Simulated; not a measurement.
**KNi2P2: reading a single point**

```
K Ni P
1.0
     0.00000    4.04061    0.00000
     4.04061    0.00000    0.00000
     2.02031    2.02031   -4.90219
K Ni P
1 2 2
Direct
  0.00000 0.00000 0.00000
  0.75000 0.25000 0.50000
  0.25000 0.75000 0.50000
  0.37600 0.37600 0.24800
  0.62400 0.62400 0.75200
```

Level: r2SCAN, no spin polarisation; 500 eV; 9×9×9 Γ-centred mesh; cold occupations (width 0.2862 eV); the program, fixed geometry.

Problem. Is it stable against the elements?

Solution. -0.36 eV an atom against the elements' usual phases (free molecules for gases, crystals otherwise, with no correction for O₂ or N₂), so it is bound against them; other compounds may still compete. Relaxing would lower it.

Problem. Is there a gap?

Solution. It is a metal, with about 4 states/eV a cell as the mean within 0.25 eV of the Fermi level, mostly Ni d (61 %) and P p (30 %).

Problem. Where is the largest force?

Solution. The largest is on P4 (and as large on other atoms): 1.35 eV/Å, components (0.00, 0.00, -1.35). It makes 59° with the line to a nearest neighbour, Ni2 at 2.37 Å.

Problem. Is the cell too large or too small?

Solution. The pressure is -5.9 GPa (compression positive), so with the atoms held at these fractions the cell would first shrink; the forces are large, so a full relaxation may end otherwise.

Problem. Give the Bader charges.

Solution. Bader charges in e: K +0.70, Ni +0.21, P -0.56. In the mean K gives up most and P takes most.

Origin: a known structure type with other elements, at an estimated volume, so it need not be a known compound. Caveats: no spin polarisation, so a magnetic state may lie lower; wide smearing.

The run behind this (5 atoms in its input) took 61 s of wall time on one thread (processor not recorded). The program was a development build.
